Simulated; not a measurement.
HgF2 (fluorite), relaxed with r2SCAN: 5 runs, each a calculation of independent-particle optics. The symmetry is Fm-3m (No. 225, cubic); conventional cell a = 5.547 Å, 14.22 Å³ an atom. Hg is surrounded by 8 F at 2.40 Å; F is surrounded by 4 Hg at 2.40 Å. No magnetic order and no zero-point or thermal motion.

```
CELL_PARAMETERS angstrom
0.00000 2.77334 2.77334
2.77334 0.00000 2.77334
2.77334 2.77334 0.00000
ATOMIC_POSITIONS crystal
Hg 0.00000 0.00000 0.00000
F 0.25000 0.25000 0.25000
F 0.75000 0.75000 0.75000
```

On meshes this coarse, single peaks can be features of the mesh. No local fields, no excitons; the zone sum runs over the cells of the mesh, and ε∞ includes the bands left out of the spectrum. Up to four peaks are listed, those above 15 % of the tallest and inside the complete range; the four can differ from row to row.

| functional | k mesh | broadening (eV) | scissors (eV) | range (eV) | direct gap on the mesh before scissors (eV) | ε∞ xx | ε∞ yy | ε∞ zz | complete up to (eV) | tallest peaks of mean ε₂ (eV) |
| --- | --- | --- | --- | --- | --- | --- | --- | --- | --- | --- |
| PBE | 8×8×8 | 0.1 | 0.00 | 0–12 | 0.94 | 3.98 | 3.98 | 3.98 | 10.7 | 4.90 6.55 7.00 9.25 |
| r2SCAN | 8×8×8 | 0.1 | 0.00 | 0–12 | 1.50 | 3.48 | 3.48 | 3.48 | 11.3 | 6.40 7.15 7.60 9.85 |
| LDA | 8×8×8 | 0.1 | 0.00 | 0–12 | 0.70 | 4.23 | 4.23 | 4.23 | 10.3 | 4.45 6.40 6.85 8.95 |
| PBE | 8×8×8 | 0.1 | 1.96 (to HSE06) | 0–12 | 0.94 | 3.34 | 3.34 | 3.34 | 12.0 | 6.85 8.50 8.95 11.25 |
| PBE+SOC | 8×8×8 | 0.1 | 0.00 | 0–12 | 0.53 | 4.04 | 4.04 | 4.04 | 10.8 | 5.00 6.40 6.90 8.95 |

Only the levels marked +SOC include spin-orbit coupling.

Timing: 5 timed runs behind this (inputs of 3 atoms) needed 5.7 to 73 s of wall time each (median 5.9 s), on 4 threads of Arm Neoverse N1. Launch command: `dft run input.yaml --threads 4 --pin off --max-ram 3686MiB --backend cpu --events-out ev --progress --plain --runs-dir out`. The hosts were shared, so the times are rough. The program was a development build.
